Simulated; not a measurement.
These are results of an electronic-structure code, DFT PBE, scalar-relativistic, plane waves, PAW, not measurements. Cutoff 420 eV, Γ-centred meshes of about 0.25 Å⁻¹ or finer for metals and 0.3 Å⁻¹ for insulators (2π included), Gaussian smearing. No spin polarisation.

Temperature and zero-point effects are left out.

Two forms of NbAl₂N₃ were relaxed alike.

A.

```xyz
12
Lattice="5.0341 -2.8924 0.0000 5.0341 2.8924 0.0000 0.0000 0.0000 4.6494" Properties=species:S:1:pos:R:3 pbc="T T T"
Al    6.7598   -0.9005    2.2959
Al    6.7598    0.9005    4.6206
Al    3.3083   -0.9005    2.2959
Al    3.3083    0.9005    4.6206
Nb    5.0341   -2.0402    4.3527
Nb    5.0341    2.0402    2.0280
N     6.8302   -0.9420    4.2007
N     3.2379   -0.9420    4.2007
N     5.0341    1.6360    4.3121
N     6.8302    0.9420    1.8761
N     3.2379    0.9420    1.8761
N     5.0341   -1.6360    1.9874
```

B.

```xyz
6
Lattice="-1.4461 2.1267 4.5995 1.4461 -2.1267 4.5995 1.4461 2.1267 -4.5995" Properties=species:S:1:pos:R:3 pbc="T T T"
Al    0.0000    0.0000    6.1580
Al    0.0000    0.0000    3.0409
Nb    0.0000    0.0000    0.0000
N     0.0000    2.1267    2.8932
N     1.4461    0.0000    1.7063
N     0.0000    2.1267    0.0000
```

Question: Which form is favoured at zero pressure, and by what margin per atom?

Answer: A is lower, by 37 meV/atom. A has Al and Nb ordered on wurtzite sites, space group Cmc2_1 (No. 36), 11.3 Å³/atom and no gap on its mesh; B has Al and Nb ordered on rock salt sites, space group Immm (No. 71), 9.4 Å³/atom and no gap. Counting N atoms around Al and Nb (those within 1.25 times the shortest such distance or 1.15 times the sum of covalent radii; a plus sign parts nearer from farther groups), A has Nb 3+2, Al 4 and B has Nb 6, Al 6. The lower one is the more open, so pressure narrows the difference. Both come from trial cells of a structure search, whose lowest cell (P-3m1, 9.2 Å³/atom) lies 129 meV/atom below the lower of the two.

Cells relaxed within their symmetry can be saddle points. Some types were kept out of the candidates beforehand, so the set may lack a known form.

Cost: 3 of the runs behind this (PBE cell relaxation; inputs of 6 to 12 atoms) took 26 s to 8.4 min of wall time each, on one thread of AMD EPYC (Zen 3). Launch command: `dft run input.yaml --threads 1 --pin off --max-ram 2560MiB --backend cpu --events-out ev --progress --plain --runs-dir out`. The hosts were shared with other jobs. The program was a development build.
